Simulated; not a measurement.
## CuO under compression and expansion

```cif
data_structure
_symmetry_space_group_name_H-M 'Pm-3m'
_symmetry_Int_Tables_number 221
_cell_length_a 2.6368
_cell_length_b 2.6368
_cell_length_c 2.6368
_cell_angle_alpha 90.000
_cell_angle_beta 90.000
_cell_angle_gamma 90.000
_cell_volume 18.33
loop_
_atom_site_label
_atom_site_type_symbol
_atom_site_symmetry_multiplicity
_atom_site_Wyckoff_symbol
_atom_site_fract_x
_atom_site_fract_y
_atom_site_fract_z
_atom_site_occupancy
Cu1 Cu 1 a 0.00000 0.00000 0.00000 1
O1 O 1 b 0.50000 0.50000 0.50000 1
```

The runs use the primitive cell with vectors (2.637, 0.000, 0.000), (0.000, 2.637, 0.000), (0.000, 0.000, 2.637) Å, to which the k mesh refers.

The cell was built from the CsCl type and relaxed in the same program, and has space group Pm-3m; it needn't be a known or the stable phase.

All numbers are computed: DFT, PBE, all-electron LAPW, scalar-relativistic; DFT, PBE, PAW with the program's default frozen-core files, scalar-relativistic.

For LAPW: a Γ-centred 12×12×12 k mesh, Fermi–Dirac smearing of 0.08 eV, basis error target 0.25 meV/atom, no spin polarisation. PAW takes a cutoff of 420 eV at this cell. The runs share mesh, smearing and spin set-up. Plane-wave (PAW) pressures include the program's estimate of the Pulay term.

The cell above is scaled evenly, with fractional coordinates and shape held.

Q: Estimate the equilibrium volume and bulk modulus that all-electron LAPW gives for this fixed shape.

A: V0 = 9.17 Å³/atom, B0 = 171 GPa, B0′ = 4.8, from a third-order Birch–Murnaghan fit to these pressures:
| V/V(cell) | V (Å³/atom) | P, LAPW (GPa) | P, PAW (GPa) |
| --- | --- | --- | --- |
| 0.9405 | 8.621 | 12.12 | 12.16 |
| 0.9800 | 8.983 | 3.61 | 3.63 |
| 1.0000 | 9.167 | -0.02 | 0.00 |
| 1.0200 | 9.350 | -3.24 | -3.23 |
| 1.0600 | 9.717 | -8.67 | -8.67 |

PAW's V0 lies 0.01 % from the all-electron value and its B0 0.1 %. Symmetry fixes shape and coordinates here, so this is the relaxed modulus.

Timing: 10 timed runs behind this (inputs of 2 atoms) needed 2.4 to 21 s of wall time each (median 14 s), on one thread of Arm Neoverse V2. Launch command: `dft run input.yaml --threads 1 --pin off --max-ram 2048MiB --backend cpu --events-out ev --progress --plain --runs-dir out`. The hosts were shared, so the times are rough. The program was a development build.
